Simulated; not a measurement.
# Te2Pd: the cost of one run

Program: an electronic-structure code. Level of theory: DFT PBEsol, scalar-relativistic, plane waves, PAW. These are calculated values, not measurements.

The COD entry's cell or inner coordinates are ideal or old and differ from later refinements, so a difference from it is no clean test against experiment.

2 further runs of the same task are left out: 2 set aside as unsound or not needed.

## (1) Starting point

The structure is trigonal, space group P-3m1 (No. 164). Conventional cell: a = 4.040 Å, b = 4.040 Å, c = 5.067 Å, α = 90.00°, β = 90.00°, γ = 120.00°. Te (site symmetry 3m) has 3 Pd at 2.70 Å as nearest neighbours. Pd (site symmetry -3m) is surrounded by 6 Te at 2.70 Å.

Coordinates:

```
CELL_PARAMETERS angstrom
4.03983 0.00000 0.00000
-2.01992 3.49860 0.00000
0.00000 0.00000 5.06727
ATOMIC_POSITIONS crystal
Te 0.33333 0.66667 0.26736
Te 0.66667 0.33333 0.73264
Pd 0.00000 0.00000 0.00000
```

It is the result of an earlier relaxation at this level (volume 23.87 Å³/atom; gap on the mesh: none (metal)).

## (2) Relaxing to 0.001 eV/Å, with the smearing for a metal

Response functions are second derivatives at a minimum, so forces and stress are first brought close to zero on the mesh and occupations that the response runs use.

The input, input.yaml:

```yaml
crystal:
  lattice:
    - [4.0398344479, 0.0, 0.0]
    - [-2.019917224, 3.498599259, 0.0]
    - [0.0, 0.0, 5.0672719194]
  atoms:
    - { symbol: Te, position: [0.3333333333, 0.6666666667, 0.267364244] }
    - { symbol: Te, position: [0.6666666667, 0.3333333333, 0.732635756] }
    - { symbol: Pd, position: [0.0, 0.0, 0.0] }
basis:
  ecutwfc: 420
kpoints:
  mp_grid: { grid: [12, 12, 8] }
hamiltonian:
  xc: pbesol
scf:
  occupations: { method: fermi_dirac, width: 0.15 }
output:
  forces: true
  stress: true
  eigenvalues: true
relax:
  adjacent_minimum: "off"
  f_tol: 0.001
  max_steps: 60
  cell: { stress_tol: 0.01 }
```

On the command line:

```console
dft run input.yaml --threads 1 --pin off --max-ram 4096MiB --backend cpu --events-out ev --progress --plain --runs-dir out
```

**Question.** How long does this run take on 1 thread of Arm Neoverse V2, shared host, and how much memory does it need?

About 64 s, with a peak of 0.5 GiB.
